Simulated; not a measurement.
**Equation of state of osmium, dhcp**

Computed with DFT, r2SCAN, plane waves (500 eV) with PAW, scalar-relativistic. The PAW files were generated under PBE, with cores re-solved for the functional.

The cell is scaled uniformly from the relaxed one, with fractional coordinates and shape fixed. Energies are extrapolated to zero smearing, pressures are those at the given smearing. Magnetic state: spin not included.

```
V (Å³/atom)  E − E₀ (meV/atom)  P (GPa)
     12.384              335.2    72.42
     12.947              135.9    42.55
     13.510               30.5    18.75
     14.073               -0.1    -0.18
     14.636               28.8   -15.22
     15.199              104.8   -27.13
     15.762              218.1   -36.49
```

(1) Fit a third-order Birch-Murnaghan equation.

Answers

(1) V₀ = 14.06 Å³/atom, B₀ = 422 GPa, B₀′ = 4.7.

Cost: 7 timed runs behind this (r2SCAN equation of state; inputs of 4 atoms) needed 15 to 31 s of wall time each (median 23 s), on one thread of Intel Xeon Platinum 8259CL (Skylake/Cascade Lake). The hosts were shared, so the times are rough. The program was a development build.
